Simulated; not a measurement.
Input deck for the program, then the block of the output on the nuclei.

The cell is a COD entry, ions relaxed with PBE at fixed cell.

```yaml
crystal:
  lattice:
    - [8.878, 0.0, 0.0]
    - [0.0, 3.751, 0.0]
    - [0.0, 0.0, 14.02]
  atoms:
    - { symbol: Sn, position: [0.1662033717, 0.25, 0.0521182425] }
    - { symbol: Sn, position: [0.3337966283, 0.75, 0.5521182425] }
    - { symbol: Sn, position: [0.6662033717, 0.25, 0.4478817575] }
    - { symbol: Sn, position: [0.8337966283, 0.75, 0.9478817575] }
    - { symbol: Sn, position: [0.4896342939, 0.75, 0.1694450375] }
    - { symbol: Sn, position: [0.0103657061, 0.25, 0.6694450375] }
    - { symbol: Sn, position: [0.9896342939, 0.75, 0.3305549625] }
    - { symbol: Sn, position: [0.5103657061, 0.25, 0.8305549625] }
    - { symbol: S, position: [0.9808575737, 0.75, 0.1081180128] }
    - { symbol: S, position: [0.5191424263, 0.25, 0.6081180128] }
    - { symbol: S, position: [0.4808575737, 0.75, 0.3918819872] }
    - { symbol: S, position: [0.0191424263, 0.25, 0.8918819872] }
    - { symbol: S, position: [0.3422961898, 0.75, 0.9939911018] }
    - { symbol: S, position: [0.1577038102, 0.25, 0.4939911018] }
    - { symbol: S, position: [0.8422961898, 0.75, 0.5060088982] }
    - { symbol: S, position: [0.6577038102, 0.25, 0.0060088982] }
    - { symbol: S, position: [0.2889542896, 0.25, 0.2141484617] }
    - { symbol: S, position: [0.2110457104, 0.75, 0.7141484617] }
    - { symbol: S, position: [0.7889542896, 0.25, 0.2858515383] }
    - { symbol: S, position: [0.7110457104, 0.75, 0.7858515383] }
kpoints:
  mp_grid: { grid: [4, 8, 3] }
scf:
  occupations: { method: fermi_dirac, width: 0.05 }
hamiltonian:
  xc: r2scan
  pseudopotentials: { kind: paw, frozen_core: stored }
output:
  forces: true
  stress: true
  populations: true
  efg: { quadrupole_moments_barn: { Sn: -0.132, S: -0.0694 } }
```

The quadrupole moment typed for Sn is that of the 23.9 keV Mössbauer state of ¹¹⁹Sn; the ground state has I = 1/2 and no quadrupole moment.

```sh
dft run input.yaml --threads 1 --pin off --max-ram 3072MiB --backend cpu --events-out ev --progress --plain --runs-dir out
```

Of the output, the block on the nuclei alone is shown; the set-up, the SCF iterations, energies, forces and stress are cut. One atom of each set with nearly equal values is shown.

```
--- PAW observables at the nuclei: V_zz in 10²¹ V/m², potentials from the cell's mean, atoms counted from 1 ---
  atom   1  Sn V_zz =    -2.695168   η = 0.6982   by run symmetry: allowed   C_q = +8.6023 MHz
            electrostatic potential = -8170.029685 V   contact ρ = none
  atom   5  Sn V_zz =   -12.403127   η = 0.7164   by run symmetry: allowed   C_q = +39.5876 MHz
            electrostatic potential = -8170.861236 V   contact ρ = none
  atom   9  S  V_zz =    -3.896505   η = 0.2659   by run symmetry: allowed   C_q = +6.5387 MHz
            electrostatic potential = -1634.078876 V   contact ρ = none
  atom  13  S  V_zz =    -5.435190   η = 0.9537   by run symmetry: allowed   C_q = +9.1207 MHz
            electrostatic potential = -1634.273161 V   contact ρ = none
  atom  17  S  V_zz =    +5.188879   η = 0.0870   by run symmetry: allowed   C_q = -8.7074 MHz
            electrostatic potential = -1634.412265 V   contact ρ = none
```

The run took 4.9 min of wall time (4.7 min of CPU time) and 2.3 GiB at its peak, on 1 thread of Intel Xeon Platinum 8259CL CPU @ 2.50GHz (Skylake/Cascade Lake) (x86_64; 16 cores open to the job, memory cap 3.0 GiB, no GPU), a shared host with a load of 0.7 a core.

The largest force is 0.3 eV/Å, so the atoms aren't at the calculated equilibrium and relaxing them would move these values. Without spin–orbit coupling (the program notes it for Sn) the gradients can shift by some per cent, and by up to a factor of two, as the program warns.
